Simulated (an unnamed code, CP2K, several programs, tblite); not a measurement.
Energy against volume for an ordered 4-atom cell of NaTlS2 on the zincblende lattice (R3m), at fixed shape and fractional coordinates, computed by several methods (PBE and r2SCAN, where shown, with plane waves in the unnamed code); the cell shown is that of r2SCAN. With free coordinates or axes held, a curve is too stiff, and on another method's shape its minimum isn't the method's own volume. It is trigonal, R3m (No. 160); conventional cell a = 4.219 Å, c = 22.110 Å, 28.41 Å³ an atom. Na has 4 S at 2.63–2.85 Å; Tl has 4 S at 2.39–2.69 Å; S has 1 Tl at 2.39 Å and 3 Na at 2.63 Å; S has 3 Tl at 2.69 Å and 1 Na at 2.85 Å. The structure was generated, not taken from experiment, and needn't be the ground state; spin polarisation is off. Energies count from each curve's lowest point; fits are third-order Birch-Murnaghan.

```cif
data_structure
_symmetry_space_group_name_H-M 'R3m:H'
_symmetry_Int_Tables_number 160
_cell_length_a 4.2192
_cell_length_b 4.2192
_cell_length_c 22.1095
_cell_angle_alpha 90.000
_cell_angle_beta 90.000
_cell_angle_gamma 120.000
_cell_volume 340.86
loop_
_atom_site_label
_atom_site_type_symbol
_atom_site_symmetry_multiplicity
_atom_site_Wyckoff_symbol
_atom_site_fract_x
_atom_site_fract_y
_atom_site_fract_z
_atom_site_occupancy
Na1 Na 3 a 0.00000 0.00000 0.00340 1
Tl1 Tl 3 a 0.33333 0.66667 0.15664 1
S1 S 3 a 0.33333 0.66667 0.04858 1
S2 S 3 a 0.66667 0.33333 0.20805 1
```

PBE/SZV (CP2K), on the shape of the cell shown:
```
V (Å³/atom)  E (meV/atom)
     24.997         87.78
     26.701         23.95
     28.405          0.00
     30.110          4.87
     31.814         39.39
```
The points scatter about the fit by more than 0.3 meV an atom, so no fit is quoted.

Problem. PBE, on the shape of its own relaxed cell, gives
```csv
V (Å³/atom),E (meV/atom)
27.750,12.62
28.636,2.99
29.522,0.00
30.407,2.60
31.293,9.91
```
What equilibrium volume and bulk modulus follow?

Solution. V₀ = 29.53 Å³ an atom and B₀ = 34 GPa.

GFN1-xTB (tblite), on the shape of the cell shown, as a cluster of 108 atoms at the zone centre:
```tsv
V (Å³/atom)	E (meV/atom)
24.997	70.67
26.701	17.78
28.405	0.00
30.110	7.26
31.814	32.72
```
V₀ = 28.68 Å³ an atom and B₀ = 37 GPa.

light PBE (260 eV and a coarse mesh), on the shape of the cell shown:

| V (Å³/atom) | E (meV/atom) |
| --- | --- |
| 26.133 | 53.45 |
| 27.269 | 23.00 |
| 28.405 | 2.89 |
| 29.541 | 0.00 |
| 30.678 | 2.97 |
| 31.814 | 16.15 |

The points scatter about the fit by more than 0.3 meV an atom, since at so low a cutoff the number of plane waves jumps with the volume, so no fit is quoted.

PBE/DZVP (CP2K), on the shape of the cell shown:
```csv
V (Å³/atom),E (meV/atom)
24.997,118.69
26.701,45.25
28.405,9.22
30.110,0.00
31.814,19.58
```
The points scatter about the fit by more than 0.3 meV an atom, so no fit is quoted.

Wall times, where recorded: PBE single point in the unnamed code (11 runs, 4 atoms), 1 to 4.6 s each on 2 threads. They ran on Arm Neoverse V1. Each time covers all that its run computed. The hosts were shared with other jobs. The unnamed code was a development build.
